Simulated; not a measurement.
All numbers below come from DFT PBE, scalar-relativistic, plane waves, PAW. Settings: cutoff 420 eV, Γ-centred meshes spaced at most about 0.3 Å⁻¹, and about 0.25 Å⁻¹ or finer for metals (2π included), Gaussian smearing. No spin polarisation.

Each guess is relaxed in cell and atoms at zero pressure, on a coarse mesh first where it starts far from rest and then on a converged one. The steps can't lower the symmetry of the start, but it can rise. Energies are static (0 K, no zero-point motion).

Two unrelaxed guesses for Tl3BiO4:

A.

```cif
data_structure
_symmetry_space_group_name_H-M 'Pm-3m'
_symmetry_Int_Tables_number 221
_cell_length_a 5.1231
_cell_length_b 5.1231
_cell_length_c 5.1231
_cell_angle_alpha 90.000
_cell_angle_beta 90.000
_cell_angle_gamma 90.000
_cell_volume 134.47
loop_
_atom_site_label
_atom_site_type_symbol
_atom_site_symmetry_multiplicity
_atom_site_Wyckoff_symbol
_atom_site_fract_x
_atom_site_fract_y
_atom_site_fract_z
_atom_site_occupancy
Tl1 Tl 3 c 0.50000 0.50000 0.00000 1
Bi1 Bi 1 a 0.00000 0.00000 0.00000 1
O1 O 1 b 0.50000 0.50000 0.50000 1
O2 O 3 d 0.00000 0.00000 0.50000 1
```

B.

```cif
data_structure
_symmetry_space_group_name_H-M 'I-43m'
_symmetry_Int_Tables_number 217
_cell_length_a 7.1731
_cell_length_b 7.1731
_cell_length_c 7.1731
_cell_angle_alpha 90.000
_cell_angle_beta 90.000
_cell_angle_gamma 90.000
_cell_volume 369.07
loop_
_atom_site_label
_atom_site_type_symbol
_atom_site_symmetry_multiplicity
_atom_site_Wyckoff_symbol
_atom_site_fract_x
_atom_site_fract_y
_atom_site_fract_z
_atom_site_occupancy
Tl1 Tl 6 b 0.00000 0.00000 0.50000 1
Bi1 Bi 2 a 0.00000 0.00000 0.00000 1
O1 O 8 c 0.84647 0.15353 0.15353 1
```

Question: Where do they end, and which end is lower?

Answer: B ends lower, by 54 meV/atom. A: Pm-3m at 16.8 Å³/atom → Pm-3m at 17.3 Å³/atom; B: I-43m at 23.1 Å³/atom → I-43m at 22.0 Å³/atom. Counting O atoms around Bi and Tl (those within 1.25 times the shortest such distance or 1.15 times the sum of covalent radii, 1.27 where that leaves under three; a plus sign parts nearer from farther groups; the shortest distance is added where it exceeds 1.18 times the sum of covalent radii), the end of A has Tl 6 from 2.6 Å, Bi 6 from 2.6 Å and the end of B has Tl 4+4 from 2.9 Å, Bi 4. End of A. Conventional cell: a = 5.174 Å. Tl is surrounded by 6 O at 2.59 Å; Bi has 6 O at 2.59 Å; O on a site of symmetry m-3m is surrounded by 6 Tl at 2.59 Å; 1 more site not described. End of B. Conventional cell: a = 7.065 Å. Around Tl lie 4 O at 2.88 Å, 2 Bi at 3.53 Å, 4 Tl at 3.53 Å and 4 O at 3.53 Å; around Bi lie 4 O at 2.04 Å and 6 Tl at 3.53 Å; around O lie 1 Bi at 2.04 Å, 3 Tl at 2.88 Å, 3 O at 3.33 Å and 3 Tl at 3.53 Å.

Ends held by symmetry can be saddle points. Spin–orbit coupling, which can matter for Bi and Tl, is left out.
